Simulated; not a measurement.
input.yaml

```yaml
crystal:
  lattice:
    - [2.6891940459, 0.0, 0.0]
    - [-1.3445970229, 2.3289103594, 0.0]
    - [0.0, 0.0, 4.3914538769]
  atoms:
    - { symbol: Rh, position: [0.3333333333, 0.6666666667, 0.25], spin: 1.0 }
    - { symbol: Rh, position: [0.6666666667, 0.3333333333, 0.75], spin: 1.0 }
hamiltonian:
  xc: pbe
  pseudopotentials:
    kind: paw
    paw:
      Rh: "pseudopotentials/Rh.paw"
basis:
  ecutwfc: 420
  fft_grid_basis: typed
kpoints:
  mp_grid: { grid: [13, 13, 7], shift: [0, 0, 0] }
magnetization:
  spin_polarized: true
scf:
  occupations: { method: fermi_dirac, width: 0.05 }
relax:
  max_steps: 60
  f_tol: 0.01
  cell: {}
```

Terminal output

```
Engine: dft, x86_64-unknown-linux-gnu
Pseudopotentials: kind: paw
Pseudopotential: Rh, paw, valence charge 17, recommended cutoff 420 eV (normal) 
Functional definition: PBE
  parameter kappa = 0.804
  parameter beta = 0.06672455060314922
  exchange = pbe_x(kappa = kappa, mu = beta*pi^2/3)
  correlation = pbe_c(beta = beta)
Crystal: 2 atoms, lattice volume = 27.503 Å³
Basis set: ecut = 420 eV, 549 PW (Γ), exchange–correlation on 36×36×60 points (8 copies of the dense FFT grid, shifted against one another)
Bands: 22, of which v1, the nominal top of the filled ones, is band 17 counted from 1 (16 counted from 0)
Symmetry: 24 space group operations
Space group: P63/mmc (ITA 194), of the structure as read, at distance tolerance 3.0e-5 Å
Magnetic group: BNS 194.263 (UNI 1493), of the structure as read, at distance tolerance 3.0e-5 Å
k-points: 84 of 1183
Non-local potential: Rh, projectors of the file, l = 0: 3, l = 1: 2, l = 2: 2, l = 3: 1
PAW form: soft (Blöchl's): semilocal exchange-correlation on the pseudo side does not see the compensation charge
PAW one-centre angular grid: Rh, 590 points (default); XC on 64 Gauss nodes
Initial density: superposition of atomic densities (chi_scale 0.1, normalization cell)
Starting moments: Σ|m| = 2 μB on 2 of 2 sites
Initial wavefunctions: pseudopotential atomic-orbital guess
Functional: x = pbe(κ = 0.804, μ = 0.2195149727645171), c = pbe(β = 0.06672455060314922)
SCF iter   1: F=—  HF=-12806.862189 eV  |F-HF|=—  |Δ(HF+E_count)|=         —  Δρ=5.93e-2 (↑5.93e-2 ↓4.88e-2)  dr2=2.94e0  dr2_m=4.87e-2  M=1.333 μB ∫|m|=1.342 μB  β_m=0.30  ethr=3.10e-3  ⟨swp⟩=4.6  Hψ=14399  notcnv=0
Mixer restart at iter 1: flushing history
SCF iter   2: F=—  HF=-12805.997425 eV  |F-HF|=—  |Δ(HF+E_count)|=   8.65e-1  Δρ=3.97e-2 (↑3.97e-2 ↓3.09e-2)  dr2=1.21e0  dr2_m=3.20e-2  M=1.261 μB ∫|m|=1.278 μB  β_m=0.55  ethr=3.10e-3  ⟨swp⟩=2.2  Hψ=6029  notcnv=0  defer=9
SCF iter   3: F=—  HF=-12805.623015 eV  |F-HF|=—  |Δ(HF+E_count)|=   3.74e-1  Δρ=9.69e-3 (↑7.99e-3 ↓9.69e-3)  dr2=1.28e-2  dr2_m=1.12e-2  M=1.035 μB ∫|m|=1.082 μB  β_m=0.77  ethr=3.10e-3  ⟨swp⟩=2.1  Hψ=5995  notcnv=0  defer=9
SCF iter   4: F=—  HF=-12805.718779 eV  |F-HF|=—  |Δ(HF+E_count)|=         —  Δρ=2.50e-2 (↑2.50e-2 ↓2.29e-2)  dr2=1.66e-3  dr2_m=1.44e-1  M=0.342 μB ∫|m|=0.390 μB  β_m=0.77  ethr=3.78e-5  ⟨swp⟩=2.0  Hψ=8554  notcnv=0  defer=2
Mixer restart at iter 4: flushing history
SCF iter   5: F=—  HF=-12805.701649 eV  |F-HF|=—  |Δ(HF+E_count)|=   1.71e-2  Δρ=1.27e-2 (↑1.07e-2 ↓1.27e-2)  dr2=1.40e-3  dr2_m=3.46e-2  M=0.186 μB ∫|m|=0.216 μB  β_m=0.89  ethr=4.88e-6  ⟨swp⟩=2.0  Hψ=6900  notcnv=0  defer=2
...
SCF iter   6: F=—  HF=-12805.713608 eV  |F-HF|=—  |Δ(HF+E_count)|=  8.37e-11  Δρ=8.80e-8 (↑8.80e-8 ↓6.17e-8)  dr2=5.79e-12  dr2_m=6.50e-14  M=-0.000 μB ∫|m|=0.000 μB  β_m=0.92  ethr=1.00e-12  ⟨swp⟩=1.0  Hψ=3696  notcnv=0
SCF iter   7: F=-12805.713608 eV  HF=-12805.713608 eV  |F-HF|=0.00e0  |Δ(HF+E_count)|=  1.82e-11  Δρ=5.68e-8 (↑5.68e-8 ↓5.35e-8)  dr2=3.45e-12  dr2_m=8.92e-16  M=-0.000 μB ∫|m|=0.000 μB  ethr=1.00e-12  ⟨swp⟩=3.1  Hψ=13886  notcnv=0
the starting moments were not kept: the SCF closed with an absolute magnetisation of 1.6e-7 μB, where they sum to 2 μB in size (2 sites). That is at most 0.1 of that sum. Measured as dr2_m measures the in/out step, that magnetisation stands 9.1e-15 eV from none, at or under the dr2_threshold of 2.0e-11 eV: it is no larger than a step whose dr2_m would equal this threshold.
SCF 6 converged in 7 iterations: F = -12805.713608 eV  dr2 = 3.45e-12
relax step   6: F+E_penalty+E_count = -12805.71360793 eV  Δ(F+E_penalty+E_count) = -4.704e-4 eV  max|allowed force component| = 3.007e-17 eV/Å  Δτ_max = 0.0000 Å  P = -0.003 GPa  Ω = 28.208 Å³  stress off target by 8.51e-3 GPa  SCF on the basis re-selected at this cell (its energy is not comparable with the rows above)  (7 SCF iters)
basis re-selected at this cell: Δ(F+E_penalty+E_count) = -4.704e-4 eV, ΔP = -0.004 GPa vs the last step (what re-selecting the basis moved, of the pressure what is left beyond the Pulay correction that the steps carried, after the strain that the cell walked since its last selection, with what the two solves' SCF thresholds leave and, on support functions, any second-order correction that the steps lacked; it is no measure of the basis error at this ecutwfc). The dense FFT grid was sized anew with the basis: this SCF ran on 20×20×30 points, the steps before it on 18×18×30, so part of this shift can come from that change (see relax.cell in the input reference). This SCF's stress stands 8.51e-3 GPa from its target on what of the cell is left free (relax.cell.stress_tol is 5.00e-2 GPa) and its largest allowed force component is 3.01e-17 eV/Å (relax.f_tol is 1.00e-2 eV/Å): within both
SCF converged after 7 iterations
Magnetization: -0.0000 μB (17.0000 up, 17.0000 down)
Absolute magnetization: 0.0000 μB (∫|ρ↑−ρ↓|, with the PAW one-centre terms)
Spin contamination: 0.0000 ħ² per cell (⟨S²⟩ above its minimum at these occupations)
Per-site moments (μB) at R_I (Å): [(-7.863816149157731e-8, 1.1143061197222734), (-7.863816185470756e-8, 1.1143061197222734)]
Free energy (F): -12805.713608 eV
Harris-Foulkes:  -12805.713608 eV  (|F-HF|=0.00e0)
Internal energy: -12805.683132 eV  (E = F + TS)
E sigma→0 (E₀):  -12805.698370 eV
Entropy (-TS):   -0.030476 eV (-15.238 meV/atom)
Fermi energy:    21.784818 eV
--- Per-component energies (eV) ---
  E_band       = -191.094783
  E_kinetic    = 1145.636462
  E_local      = -3190.660630  (includes V_loc(G=0)·N_el)
  E_nonlocal   = 709.325318
  E_hartree    = 1121.692337
  E_xc         = -443.417561
  E_vxc        = -556.620492  (∫ρ·V_xc dr)
  E_paw        = -7173.807188  (= ΣΔE_a)
  E_vpaw       = -542.161729  (= ΣTr[D̂ρ^β])
  E_aug_tail   = 0.001735  (compensation charges beyond the density's cutoff)
  E_ewald      = -4974.453605
  E_smearing   = -0.030476  (= −TS)
  E_closure    = 0.000000  (closes the sum)
  Σ components = -12805.713608   (vs F -12805.713608, Δ=0.00e0)
--- Forces (eV/Å), atoms counted from 1 ---
  atom   1  Rh    -0.00000000     0.00000000     0.00000000
  atom   2  Rh     0.00000000    -0.00000000     0.00000000
  max |Σ_I F_I| component: 9.25e-18 eV/Å
--- Stress (GPa, compression-positive) ---
       -0.000330       0.000000       0.000000
        0.000000      -0.000330       0.000000
        0.000000       0.000000      -0.008506
  P = ⅓ Tr σ = -0.0031 GPa (-0.031 kbar)
--- Relaxed structure (5 steps of the walk, 5 accepted, 1 SCFs on fresh bases) ---
  F+E_penalty+E_count = -12805.71360793 eV   max|allowed force component| = 3.007e-17 eV/Å   (the final SCF, on the basis selected at the relaxed cell)
  cell:  # Å, volume = 28.2083 Å³
    - [2.722752025583325, -2.9227712688492645e-11, 0.0]
    - [-1.3613760127663506, 2.3579724223753113, 0.0]
    - [0.0, 0.0, 4.393702644777695]
  atoms:
    - { symbol: Rh, position: [0.33333333333333326, 0.6666666666666665, 0.24999999999999997] }
    - { symbol: Rh, position: [0.6666666666666666, 0.3333333333333333, 0.7499999999999999] }
```

Time and hardware: a run of the PBE relaxation behind this (2 atoms in its input) took 9.4 s of wall time on 2 threads of Intel Xeon 6975P-C (Granite Rapids), with a peak memory of 0.4 GiB. Launch command: `dft run input.yaml --threads 2 --pin off --max-ram 6144MiB --backend cpu --events-out ev --progress --plain --runs-dir out`. The host was shared with other jobs. The program was a development build.
